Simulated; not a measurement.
Level of theory: DFT PBE, scalar-relativistic, plane waves, PAW. All cells share a 420 eV cutoff and Γ-centred k meshes spaced at most about 0.3 Å⁻¹ (2π included). No spin polarisation.

All energies are static (0 K, no zero-point motion).

Two forms of Ga2SnO4 were relaxed alike.

A.

```xyz
7
Lattice="0.0000 5.1523 5.1779 2.7059 0.0000 5.1779 2.7059 5.1523 0.0000" Properties=species:S:1:pos:R:3 pbc="T T T"
Ga    1.3530    2.5761    2.5889
Ga    4.0589    7.7284    7.7668
Sn    0.0000    0.0000    0.0000
O     2.7059    8.6602    6.8290
O     2.7059    1.6443    6.8290
O     2.7059    8.6602    3.5267
O     2.7059    1.6443    3.5267
```

B.

```xyz
7
Lattice="-2.2157 2.2157 5.6691 2.2157 -2.2157 5.6691 2.2157 2.2157 -5.6691" Properties=species:S:1:pos:R:3 pbc="T T T"
Ga    2.2157    0.0000    2.8346
Ga    0.0000    2.2157    2.8346
Sn    0.0000    0.0000    5.6691
O    -1.0833    1.0833    3.8890
O     1.1325    1.1325    1.7801
O     1.0833    1.0833    7.4492
O     1.0833   -1.0833    3.8890
```

Question: Which is lower in energy, and by how much?

Answer: B is lower, by 81 meV/atom. A has space group Fmmm (No. 69), 20.6 Å³/atom and a gap of 0.70 eV on its mesh; B has space group I-42m (No. 121), 15.9 Å³/atom and a gap of 1.48 eV. The denser one is the lower, and pressure would at first widen the difference. In A, Ga has 4 O at 1.89 Å; Sn has 4 O at 2.33 Å; around O lie 2 Ga at 1.89 Å and 1 Sn at 2.33 Å. In B, Ga is surrounded by 4 O at 1.89 Å; Sn has 4 O at 2.35 Å; O has 2 Ga at 1.89 Å and 1 Sn at 2.35 Å. Both come from invented guesses. The lowest form computed isn't among them: it has space group P1 (No. 1), 16.3 Å³/atom and lies 132 meV/atom below the best shown.

Kohn–Sham gaps at this level usually fall short of measured ones. Cells relaxed within their symmetry can be saddle points. Some candidate types were left out of the draw beforehand, so a known form may be missing.
